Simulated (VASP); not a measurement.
# AgI (Fm-3m) in VASP: settings compared

The runs below take AgI through single point, with PBE, PBEsol.

All numbers are computed with VASP 6.6.1; they aren't measurements. Logs are shortened: lines on timing, memory, paths and dates and some standing lists are left out, and cuts for length are marked.

**1. The crystal as given**

Symmetry: Fm-3m, No. 225, cubic system. Conventional cell: a = 6.242 Å, b = 6.242 Å, c = 6.242 Å, α = 90.00°, β = 90.00°, γ = 90.00°. Around Ag (site symmetry m-3m) lie 6 I at 3.12 Å. I (site symmetry m-3m) is surrounded by 6 Ag at 3.12 Å.

The cell was built by a generator and needn't be a form met in nature.

**2. Single point, PBE**

The input, INCAR:

```
SYSTEM = AgI
PREC = Accurate ; ENCUT = 520
EDIFF = 1E-6 ; ISMEAR = -1
SIGMA = 0.1 ; LREAL = .False.
LASPH = .True. ; NELM = 80
ALGO = Normal ; ISIF = 2
LWAVE = .False. ; LCHARG = .False.
GGA = PE ; NBANDS = 16
```

The input, KPOINTS:

```
Automatic mesh
0
Gamma
  5 5 5
  0 0 0
```

The input, POSCAR:

```
AgI
1.0
    0.0000000000      3.1207940000      3.1207940000
    3.1207940000      0.0000000000      3.1207940000
    3.1207940000      3.1207940000      0.0000000000
Ag I
1 1
Direct
    0.5000000000      0.5000000000      0.5000000000
    0.0000000000      0.0000000000      0.0000000000
```

Potentials or basis: VASP PAW PBE potentials, release 64 (Ag, I).

Command:

```sh
$ cat potpaw_PBE.64/Ag/POTCAR potpaw_PBE.64/I/POTCAR > POTCAR
$ mpirun -np 1 vasp_std > vasp.out
```

OUTCAR:

```text
SYSTEM = AgI
   PREC = Accurate
   ENCUT = 520
   EDIFF = 1E-6
   ISMEAR = -1
   LREAL = .False.
   LASPH = .True.
   NELM = 80
   ISIF = 2
   GGA = PE

 ion  position               nearest neighbor table
   1  0.500  0.500  0.500-   2 3.12   2 3.12   2 3.12   2 3.12   2 3.12   2 3.12
   2  0.000  0.000  0.000-   1 3.12   1 3.12   1 3.12   1 3.12   1 3.12   1 3.12

  LATTYP: Found a face centered cubic cell.
 ALAT       =     6.2415880000

  Lattice vectors:

 A1 = (   0.0000000000,   3.1207940000,   3.1207940000)
 A2 = (   3.1207940000,   0.0000000000,   3.1207940000)
 A3 = (   3.1207940000,   3.1207940000,   0.0000000000)

Analysis of symmetry for initial positions (statically):
=====================================================================
 Subroutine PRICEL returns:
 Original cell was already a primitive cell.

 Routine SETGRP: Setting up the symmetry group for a
 face centered cubic supercell.

 Subroutine GETGRP returns: Found 48 space group operations
 (whereof 48 operations were pure point group operations)
 out of a pool of 48 trial point group operations.

The static configuration has the point symmetry O_h .

Analysis of symmetry for dynamics (positions and initial velocities):
=====================================================================
 Subroutine PRICEL returns:
 Original cell was already a primitive cell.

 Routine SETGRP: Setting up the symmetry group for a
 face centered cubic supercell.

 Subroutine GETGRP returns: Found 48 space group operations
 (whereof 48 operations were pure point group operations)
 out of a pool of 48 trial point group operations.

The dynamic configuration has the point symmetry O_h .

 Subroutine INISYM returns: Found 48 space group operations
 (whereof 48 operations are pure point group operations),
 and found     1 'primitive' translations

----------------------------------------------------------------------------------------

                                     Primitive cell

  volume of cell :      60.7890

  direct lattice vectors                    reciprocal lattice vectors
     0.000000000  3.120794000  3.120794000    -0.160215637  0.160215637  0.160215637
     3.120794000  0.000000000  3.120794000     0.160215637 -0.160215637  0.160215637
     3.120794000  3.120794000  0.000000000     0.160215637  0.160215637 -0.160215637

  length of vectors
     4.413469200  4.413469200  4.413469200     0.277501624  0.277501624  0.277501624

  position of ions in fractional coordinates (direct lattice)
     0.500000000  0.500000000  0.500000000
     0.000000000  0.000000000  0.000000000

  ion indices of the primitive-cell ions
   primitive index   ion index
                 1           1
                 2           2

----------------------------------------------------------------------------------------

 KPOINTS: Automatic mesh

Automatic generation of k-mesh.
 Grid dimensions read from file:
 generate k-points for:    5    5    5

 Generating k-lattice:

  Cartesian coordinates                     Fractional coordinates (reciprocal lattice)
    -0.032043127  0.032043127  0.032043127     0.200000000  0.000000000  0.000000000
     0.032043127 -0.032043127  0.032043127     0.000000000  0.200000000  0.000000000
     0.032043127  0.032043127 -0.032043127     0.000000000  0.000000000  0.200000000

  Length of vectors
     0.055500325  0.055500325  0.055500325

  Shift w.r.t. Gamma in fractional coordinates (k-lattice)
     0.000000000  0.000000000  0.000000000

 Subroutine IBZKPT returns following result:
 ===========================================

 Found     10 irreducible k-points:

 Following reciprocal coordinates:
            Coordinates               Weight
  0.000000  0.000000  0.000000      1.000000
  0.200000  0.000000  0.000000      8.000000
  0.400000  0.000000  0.000000      8.000000
  0.200000  0.200000  0.000000      6.000000
  0.400000  0.200000  0.000000     24.000000
 -0.400000  0.200000  0.000000     24.000000
 -0.200000  0.200000  0.000000     12.000000
  0.400000  0.400000  0.000000      6.000000
 -0.400000  0.400000  0.000000     12.000000
 -0.400000  0.400000  0.200000     24.000000
   k-points           NKPTS =     10   k-points in BZ     NKDIM =     10   number of bands    NBANDS=     16
   number of dos      NEDOS =    301   number of ions     NIONS =      2
   total plane-waves  NPLWV =  46656
   dimension x,y,z NGX =    36 NGY =   36 NGZ =   36
   dimension x,y,z NGXF=    72 NGYF=   72 NGZF=   72
   ions per type =               1   1
   NGX,Y,Z   is equivalent  to a cutoff of  13.56, 13.56, 13.56 a.u.
   NGXF,Y,Z  is equivalent  to a cutoff of  27.12, 27.12, 27.12 a.u.
 SYSTEM =  AgI
   PREC   = accura    normal or accurate (medium, high low for compatibility)
   ISTART =      0    job   : 0-new  1-cont  2-samecut
   ICHARG =      2    charge: 1-file 2-atom 10-const
   ISPIN  =      1    spin polarized calculation?
   LNONCOLLINEAR =      F non collinear calculations
   LSORBIT =      F    spin-orbit coupling
   LASPH  =      T    aspherical Exc in radial PAW
   ENCUT  =  520.0 eV  38.22 Ry    6.18 a.u.   8.21  8.21  8.21*2*pi/ulx,y,z
   NELM   =     80;   NELMIN=  2; NELMDL= -5     # of ELM steps
   EDIFF  = 0.1E-05   stopping-criterion for ELM
   LREAL  =      F    real-space projection
   EDIFFG = 0.1E-04   stopping-criterion for IOM
   NSW    =      0    number of steps for IOM
   IBRION =     -1    ionic relax: 0-MD 1-quasi-New 2-CG
   NFREE  =      0    steps in history (QN), initial steepest desc. (CG)
   ISIF   =      2    stress and relaxation
   ISYM   =      2    0-nonsym 1-usesym 2-fastsym
   POTIM  = 0.5000    time-step for ionic-motion
   TEBEG  =    0.0;   TEEND  =   0.0 temperature during run
   PSTRESS=    0.0 pullay stress
   NELECT =      18.0000    total number of electrons
   NUPDOWN=      -1.0000    fix difference up-down
   EMIN   =  10.00;   EMAX   =-10.00  energy-range for DOS
   EFERMI =   0.00;   METHOD = LEGACY
   ISMEAR =    -1;   SIGMA  =   0.10  broadening in eV -4-tet -1-fermi 0-gaus
   EFERMI_NEDOS =   21; number of points for ismear=-14 and -15
   IALGO  =     38    algorithm
   IMIX   =      4    mixing-type and parameters
     AMIX     =   0.40;   BMIX     =  1.00
     AMIX_MAG =   1.60;   BMIX_MAG =  1.00
  volume/ion in A,a.u.               =      30.39       205.11
  Fermi-wavevector in a.u.,A,eV,Ry     =   1.091165  2.062004 16.199665  1.190642
  Thomas-Fermi vector in A             =   2.227405
   LORBIT       =      0    0 simple, 1 ext, 2 COOP (PROOUT), +10 PAW based schemes
   GGA     = PE    functional components
   LHFCALC =     F    Hartree Fock is set to
   AEXX    =    0.0000 exact exchange contribution
   IVDW    =     0    specifies the selected vdW correction
   LEPSILON=     F    determine dielectric tensor
   LRPA    =     F    only Hartree local field effects (RPA)
 non-spin polarized calculation
  energy-cutoff  :      520.00
  volume of cell :       60.79
 maximum number of plane-waves:      1642
 NGX is ok and might be reduce to    36
   NGX = 17   NGY = 17   NGZ = 17

 number of electron      18.0000001 magnetization

 Free energy of the ion-electron system (eV)
  ---------------------------------------------------
  ext. energy  EPLUGINS =         0.00000000
  ---------------------------------------------------
  free energy    TOTEN  =        -4.58327641 eV

  energy without entropy =       -4.58248960  energy(sigma->0) =       -4.58288300

 E-fermi :   4.6662     XC(G=0):  -9.2665

 val. band max:        4.0108158099   @ k =  -0.2000   0.2000   0.0000
 cond. band min:       5.0434437631   @ k =   0.0000   0.0000   0.0000
 fundamental gap:      1.0326279532
 Fermi energy:         4.6661631952

 k-point     1 :       0.0000    0.0000    0.0000
  band No.  band energies     occupation
      1      -8.4780      2.00000
      2       1.1119      2.00000
      3       1.1119      2.00000
      4       1.1543      2.00000
      5       1.1543      2.00000
      6       1.1543      2.00000
      7       2.9059      2.00000
      8       2.9059      2.00000
      9       2.9059      2.00000
     10       5.0434      0.04494
     11      12.2642      0.00000
     12      12.2642      0.00000
     13      12.2642      0.00000
     14      13.4151      0.00000
     15      13.4151      0.00000
     16      13.4151      0.00000

 k-point     2 :       0.2000    0.0000    0.0000
  band No.  band energies     occupation
      1      -8.3214      2.00000
      2       0.7701      2.00000
      3       0.7701      2.00000
      4       0.7985      2.00000
      5       1.2117      2.00000
      6       1.2117      2.00000
      7       1.8317      2.00000
      8       3.3674      2.00000
      9       3.3674      2.00000
     10       6.6214      0.00000
     11      10.5165      0.00000
     12      11.2142      0.00000
     13      11.2142      0.00000
     14      13.0622      0.00000
     15      13.1855      0.00000
     16      13.1855      0.00000

 k-point     3 :       0.4000    0.0000    0.0000
  band No.  band energies     occupation
      1      -8.0382      2.00000
      2      -0.3052      2.00000
      3       0.3817      2.00000
      4       0.3817      2.00000
      5       1.3142      2.00000
      6       1.3142      2.00000
      7       1.6416      2.00000
      8       3.9817      1.99787
      9       3.9817      1.99787
     10       7.6056      0.00000
     11       9.7371      0.00000
     12       9.7719      0.00000
     13       9.7719      0.00000
     14      13.9029      0.00000
     15      14.7712      0.00000
     16      14.7712      0.00000

 k-point     4 :       0.2000    0.2000    0.0000
  band No.  band energies     occupation
      1      -8.2797      2.00000
      2       0.3490      2.00000
      3       1.0995      2.00000
      4       1.1263      2.00000
      5       1.1263      2.00000
      6       1.1459      2.00000
      7       2.4703      2.00000
      8       2.7087      2.00000
      9       2.7087      2.00000
     10       6.9887      0.00000
     11       9.9039      0.00000
     12      10.8164      0.00000
     13      12.0249      0.00000
     14      12.0249      0.00000
     15      15.2131      0.00000
     16      15.3818      0.00000

 k-point     5 :       0.4000    0.2000    0.0000
  band No.  band energies     occupation
      1      -8.0555      2.00000
      2       0.0185      2.00000
      3       0.6535      2.00000
      4       0.7074      2.00000
      5       1.2229      2.00000
      6       1.3288      2.00000
      7       1.6963      2.00000
      8       3.0026      2.00000
      9       3.2019      2.00000
     10       7.0052      0.00000
     11       9.5410      0.00000
     12      10.8145      0.00000
     13      11.3611      0.00000
     14      12.9553      0.00000
     15      15.6188      0.00000
     16      15.7031      0.00000

 k-point     6 :      -0.4000    0.2000    0.0000
  band No.  band energies     occupation
      1      -7.9535      2.00000
      2      -0.1748      2.00000
      3       0.3930      2.00000
      4       0.4774      2.00000
      5       1.3179      2.00000
      6       1.3334      2.00000
      7       1.6474      2.00000
      8       2.8159      2.00000
      9       3.7353      1.99982
     10       7.5958      0.00000
     11       9.0458      0.00000
     12      10.3470      0.00000
     13      11.3361      0.00000
     14      14.2357      0.00000
     15      14.5938      0.00000
     16      15.4108      0.00000

 k-point     7 :      -0.2000    0.2000    0.0000
  band No.  band energies     occupation
      1      -8.1297      2.00000
      2       0.1048      2.00000
      3       0.4432      2.00000
      4       0.8679      2.00000
      5       1.2490      2.00000
      6       1.2985      2.00000
      7       1.8857      2.00000
      8       2.4959      2.00000
      9       4.0108      1.99715
     10       8.0722      0.00000
     11       9.0692      0.00000
     12      10.2386      0.00000
     13      10.5942      0.00000
     14      13.0313      0.00000
     15      14.9845      0.00000
     16      15.5363      0.00000

 k-point     8 :       0.4000    0.4000    0.0000
  band No.  band energies     occupation
      1      -7.9805      2.00000
      2       0.2457      2.00000
      3       1.0110      2.00000
      4       1.2015      2.00000
      5       1.2953      2.00000
      6       1.2953      2.00000
      7       1.8923      2.00000
      8       2.1119      2.00000
      9       2.1119      2.00000
     10       5.2735      0.00460
     11       9.9182      0.00000
     12      12.3534      0.00000
     13      13.2799      0.00000
     14      13.2799      0.00000
     15      16.3425      0.00000
     16      17.2468      0.00000

 k-point     9 :      -0.4000    0.4000    0.0000
  band No.  band energies     occupation
      1      -7.9173      2.00000
      2       0.5466      2.00000
      3       0.6266      2.00000
      4       0.7497      2.00000
      5       1.2905      2.00000
      6       1.3823      2.00000
      7       1.5697      2.00000
      8       1.8795      2.00000
      9       2.6715      2.00000
     10       5.8675      0.00001
     11      10.1142      0.00000
     12      12.3002      0.00000
     13      12.3585      0.00000
     14      13.1522      0.00000
     15      15.5185      0.00000
     16      17.5003      0.00000

 k-point    10 :      -0.4000    0.4000    0.2000
  band No.  band energies     occupation
      1      -7.9318      2.00000
      2       0.1972      2.00000
      3       0.4870      2.00000
      4       0.7568      2.00000
      5       1.3498      2.00000
      6       1.3607      2.00000
      7       1.7965      2.00000
      8       1.9568      2.00000
      9       2.8533      2.00000
     10       7.0048      0.00000
     11       9.8716      0.00000
     12      10.6517      0.00000
     13      11.8053      0.00000
     14      14.1468      0.00000
     15      15.1118      0.00000
     16      17.0723      0.00000

------------------------ aborting loop because EDIFF is reached ----------------------------------------

  FORCE on cell =-STRESS in cart. coord.  units (eV):
  Direction    XX          YY          ZZ          XY          YZ          ZX
  --------------------------------------------------------------------------------------
  -------------------------------------------------------------------------------------
  Total       -0.4558959     -0.4558959     -0.4558959     -0.0000000      0.0000000     -0.0000000
  in kB      -12.0157514    -12.0157514    -12.0157514     -0.0000000      0.0000000     -0.0000000
  external PRESSURE =     -12.0157514 kB  Pullay stress =       0.0000000 kB

 VOLUME and BASIS-vectors are now :
 -----------------------------------------------------------------------------
  energy-cutoff  :      520.00
  volume of cell :       60.79
      direct lattice vectors                 reciprocal lattice vectors
     0.000000000  3.120794000  3.120794000    -0.160215637  0.160215637  0.160215637
     3.120794000  0.000000000  3.120794000     0.160215637 -0.160215637  0.160215637
     3.120794000  3.120794000  0.000000000     0.160215637  0.160215637 -0.160215637

 POSITION                                       TOTAL-FORCE (eV/Angst)
 -----------------------------------------------------------------------------------
      3.12079      3.12079      3.12079         0.000000     -0.000000     -0.000000
      0.00000      0.00000      0.00000         0.000000      0.000000      0.000000
 -----------------------------------------------------------------------------------
    total drift:                                0.000000      0.000000      0.000000

  FREE ENERGIE OF THE ION-ELECTRON SYSTEM (eV)
  ---------------------------------------------------
  free  energy   TOTEN  =        -4.5832764083 eV

  energy  without entropy=       -4.5824895960  energy(sigma->0) =       -4.58288300
```

It took 29 s on 1 thread of Intel Xeon Platinum 8175M at 2.50GHz (Skylake/Cascade Lake), shared host; peak memory 0.2 GiB.

What came out:

* Free energy: -4.5833 eV
* Pressure: -1.2 GPa
* Band gap on the k mesh: 1.03 eV, indirect (least direct gap 2.14 eV)

Caveat: spin-orbit coupling is left out, which moves the levels of the heavy elements; an odd mesh through Γ misses points on the zone boundary, where band edges often lie.

(Continued in part 2 of 2.)
